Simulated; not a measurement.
**Equation of state of palladium, diamond**

Method: DFT, PBEsol, plane waves (420 eV) with PAW, scalar-relativistic. The PAW files were generated under PBE, with cores re-solved for the functional.

The cell is scaled uniformly from the relaxed one, with fractional coordinates and shape fixed. Energies are extrapolated to zero smearing, pressures are those at the given smearing. Magnetic state: ferromagnetic.

```csv
V (Å³/atom),E − E₀ (meV/atom),P (GPa),sphere moment (μB)
20.234,111.3,15.07,0.45
21.154,44.1,8.65,0.47
22.073,9.6,3.72,0.48
22.993,0.1,-0.05,0.48
23.913,9.5,-2.94,0.47
24.833,33.4,-5.20,0.46
25.752,68.9,-6.96,0.46
```

Question: Fit a third-order Birch-Murnaghan equation.

Answer: V₀ = 22.95 Å³/atom, B₀ = 84 GPa, B₀′ = 5.7.

Run times: 7 timed runs behind this (PBEsol equation of state; inputs of 2 atoms) needed 3.7 to 6.3 s of wall time each (median 5.3 s), on 2 threads of Arm Neoverse V1. The hosts were shared, and the program was a development build.
